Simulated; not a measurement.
**GaSe (P6_3/mmc): optical spectrum in Python**

Program: an electronic-structure code through its Python package. Level of theory: DFT LDA, plane waves, PAW. These are calculated values, not measurements.

## (1) The structure

It takes space group P6_3/mmc (No. 194, hexagonal). Conventional cell: a = 3.742 Å, b = 3.742 Å, c = 15.919 Å, α = 90.00°, β = 90.00°, γ = 120.00°. Ga (site symmetry 3m) has 1 Ga at 2.32 Å and 3 Se at 2.48 Å as nearest neighbours. Se (site symmetry 3m) is surrounded by 3 Ga at 2.48 Å.

No structure file is read: the coordinates are typed or built in the script.

## (2) The code

Input file optics_gase.py:

```python
# -*- coding: utf-8 -*-
import dft as az
import matplotlib.pyplot as plt
import numpy as np

lattice = az.Lattice.of(
    (3.742, 0.0, 0.0),
    (-1.871, 3.240667, 0.0),
    (0.0, 0.0, 15.919),
)
sites = [
    ("Ga", (1 / 3, 2 / 3, 0.177)),
    ("Ga", (2 / 3, 1 / 3, 0.677)),
    ("Ga", (1 / 3, 2 / 3, 0.323)),
    ("Ga", (2 / 3, 1 / 3, 0.823)),
    ("Se", (1 / 3, 2 / 3, 0.6)),
    ("Se", (2 / 3, 1 / 3, 0.1)),
    ("Se", (1 / 3, 2 / 3, 0.9)),
    ("Se", (2 / 3, 1 / 3, 0.4)),
]
gase = az.Crystal(lattice=lattice)
for symbol, position in sites:
    gase = gase.atom(symbol, position)

calc = (
    gase.calculation()
    .functional("lda")
    .kpoints(mesh=(6, 6, 2))
    .occupations(az.OccupationsMethod.FIXED)
    .optics(energy_step=0.1, nscf_kmesh=(8, 8, 2))
)
outcome = calc.run(threads=1)
spectra = outcome.optics()
energy, filling = np.asarray(spectra.photon_energy_ev), spectra.band_filling
gapped = filling.kind == "insulating"
eps1 = np.asarray(filling.eps1 if gapped else filling.eps1_interband)[:3].mean(axis=0)
eps2 = np.asarray(filling.eps2 if gapped else filling.eps2_interband)[:3].mean(axis=0)
print("filling:", filling.kind, "- valid up to", round(spectra.valid_up_to_ev, 2), "eV,", spectra.n_bands, "bands")
top = min(8, spectra.valid_up_to_ev)
shown = energy <= top
plt.figure(figsize=(4.8, 3.2))
plt.plot(energy[shown], eps1[shown], label="eps1")
plt.plot(energy[shown], eps2[shown], label="eps2")
plt.xlabel("photon energy (eV)")
plt.legend()
plt.tight_layout()
plt.savefig("optics.png", dpi=100)
peak = int(np.argmax(np.where(shown & (energy > 0.3), eps2, 0)))
print(f"strongest absorption at {energy[peak]:.2f} eV, eps2 = {eps2[peak]:.2f}")
if gapped:
    print("eps_inf, bands beyond those summed included:", np.round(filling.eps_inf[:3], 3))
print("f-sum electrons:", np.round(filling.get("f_sum_n_eff"), 3))
```

## (3) The calls as engine input

The package turns the script's settings into the engine's input:

```yaml
crystal:
  lattice:
    - [3.742, 0.0, 0.0]
    - [-1.871, 3.240667, 0.0]
    - [0.0, 0.0, 15.919]
  atoms:
    - { symbol: Ga, position: [0.3333333333333333, 0.6666666666666666, 0.177] }
    - { symbol: Ga, position: [0.6666666666666666, 0.3333333333333333, 0.677] }
    - { symbol: Ga, position: [0.3333333333333333, 0.6666666666666666, 0.323] }
    - { symbol: Ga, position: [0.6666666666666666, 0.3333333333333333, 0.823] }
    - { symbol: Se, position: [0.3333333333333333, 0.6666666666666666, 0.6] }
    - { symbol: Se, position: [0.6666666666666666, 0.3333333333333333, 0.1] }
    - { symbol: Se, position: [0.3333333333333333, 0.6666666666666666, 0.9] }
    - { symbol: Se, position: [0.6666666666666666, 0.3333333333333333, 0.4] }
kpoints:
  mp_grid:
    grid: [6, 6, 2]
hamiltonian:
  xc: lda
scf:
  occupations:
    method: fixed
output:
  optics:
    de: 0.1
    nscf_kmesh:
      grid: [8, 8, 2]
```

## (4) The run

Launch:

```
python optics_gase.py
```

What time and memory should one allow on 1 thread of Arm Neoverse V1, shared host?

About 5.1 min, with a peak of 1.3 GiB.
